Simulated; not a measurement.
input.yaml

```yaml
crystal:
  lattice:
    - [4.5339875526, 0.0, 0.0]
    - [-2.2669937763, 3.926548401, 0.0]
    - [0.0, 0.0, 2.7029704986]
  atoms:
    - { symbol: Pt, position: [0.0, 0.0, 0.0] }
    - { symbol: Pt, position: [0.3333333333, 0.6666666667, 0.5] }
    - { symbol: Pt, position: [0.6666666667, 0.3333333333, 0.5] }
hamiltonian:
  xc: pbe
  pseudopotentials:
    kind: paw
    paw:
      Pt: "pseudopotentials/Pt.paw"
basis:
  ecutwfc: 420
  fft_grid_basis: typed
kpoints:
  mp_grid: { grid: [11, 11, 15], shift: [0, 0, 0] }
magnetization:
  spin_polarized: false
scf:
  occupations: { method: fermi_dirac, width: 0.1 }
```

Output

```
Engine: dft, x86_64-unknown-linux-gnu
Pseudopotentials: kind: paw
Pseudopotential: Pt, paw, valence charge 18, recommended cutoff 420 eV (normal) 
Functional definition: PBE
  parameter kappa = 0.804
  parameter beta = 0.06672455060314922
  exchange = pbe_x(kappa = kappa, mu = beta*pi^2/3)
  correlation = pbe_c(beta = beta)
Crystal: 3 atoms, lattice volume = 48.121 Å³
Basis set: ecut = 420 eV, 951 PW (Γ)
Bands: 33, of which v1, the nominal top of the filled ones, is band 27 counted from 1 (26 counted from 0)
Symmetry: 24 space group operations
Space group: P6/mmm (ITA 191), of the structure as read, at distance tolerance 3.6e-5 Å
k-points: 128 of 1815
Non-local potential: Pt, projectors of the file, l = 0: 3, l = 1: 2, l = 2: 2, l = 3: 1
PAW form: soft (Blöchl's): semilocal exchange-correlation on the pseudo side does not see the compensation charge
PAW one-centre angular grid: Pt, 590 points (default); XC on 64 Gauss nodes
Initial density: superposition of atomic densities (neutral atoms: chi_scale 0, normalization atom), corrected by the library's trained network
Initial wavefunctions: pseudopotential atomic-orbital guess
Functional: x = pbe(κ = 0.804, μ = 0.2195149727645171), c = pbe(β = 0.06672455060314922)
SCF iter   1: F=—  HF=-37568.699472 eV  |F-HF|=—  |Δ(HF+E_count)|=         —  Δρ=7.36e-3  dr2=1.66e-2  ethr=1.77e-3  ⟨swp⟩=5.2  Hψ=14744  notcnv=0  defer=34
SCF iter   2: F=—  HF=-37568.701685 eV  |F-HF|=—  |Δ(HF+E_count)|=   2.21e-3  Δρ=3.97e-3  dr2=6.14e-3  ethr=3.07e-5  ⟨swp⟩=1.9  Hψ=6086  notcnv=0  defer=34
SCF iter   3: F=—  HF=-37568.701675 eV  |F-HF|=—  |Δ(HF+E_count)|=   9.93e-6  Δρ=5.40e-4  dr2=1.81e-4  ethr=1.14e-5  ⟨swp⟩=1.9  Hψ=6199  notcnv=0  defer=34
SCF iter   4: F=—  HF=-37568.701651 eV  |F-HF|=—  |Δ(HF+E_count)|=   2.43e-5  Δρ=1.09e-4  dr2=1.02e-5  ethr=3.34e-7  ⟨swp⟩=1.8  Hψ=5727  notcnv=0  defer=34
SCF iter   5: F=—  HF=-37568.701652 eV  |F-HF|=—  |Δ(HF+E_count)|=   1.62e-6  Δρ=3.29e-5  dr2=5.38e-7  ethr=1.89e-8  ⟨swp⟩=2.4  Hψ=6158  notcnv=0  defer=34
SCF iter   6: F=-37568.701652 eV  HF=-37568.701652 eV  |F-HF|=8.73e-11  |Δ(HF+E_count)|=   5.25e-9  Δρ=7.61e-6  dr2=2.23e-8  ethr=1.85e-10  ⟨swp⟩=2.1  Hψ=8259  notcnv=0
SCF 1 converged in 6 iterations: F = -37568.701652 eV  dr2 = 2.23e-8
SCF converged after 6 iterations
Free energy (F): -37568.701652 eV
Harris-Foulkes:  -37568.701652 eV  (|F-HF|=8.73e-11)
Internal energy: -37568.535300 eV  (E = F + TS)
E sigma→0 (E₀):  -37568.618476 eV
Entropy (-TS):   -0.166352 eV (-55.451 meV/atom)
Fermi energy:    21.493768 eV
--- Per-component energies (eV) ---
  E_band       = -469.625807
  E_kinetic    = 1910.971785
  E_local      = -4653.456520  (includes V_loc(G=0)·N_el)
  E_nonlocal   = 600.105158
  E_hartree    = 1722.705310
  E_xc         = -784.281249
  E_vxc        = -907.061088  (∫ρ·V_xc dr)
  E_paw        = -28362.077167  (= ΣΔE_a)
  E_vpaw       = -865.591644  (= ΣTr[D̂ρ^β])
  E_aug_tail   = 0.000577  (compensation charges beyond the density's cutoff)
  E_ewald      = -8002.503195
  E_smearing   = -0.166352  (= −TS)
  E_closure    = 0.000000  (closes the sum)
  Σ components = -37568.701652   (vs F -37568.701652, Δ=0.00e0)
```

Launched by

```sh
dft run input.yaml --threads 1 --pin off --max-ram 3584MiB --backend cpu --events-out ev --progress --plain --runs-dir out
```

On 1 thread of Intel(R) Xeon(R) Platinum 8259CL CPU @ 2.50GHz (Skylake/Cascade Lake) (shared host) this took about 7.8 s of wall time and 7.8 s of CPU time.
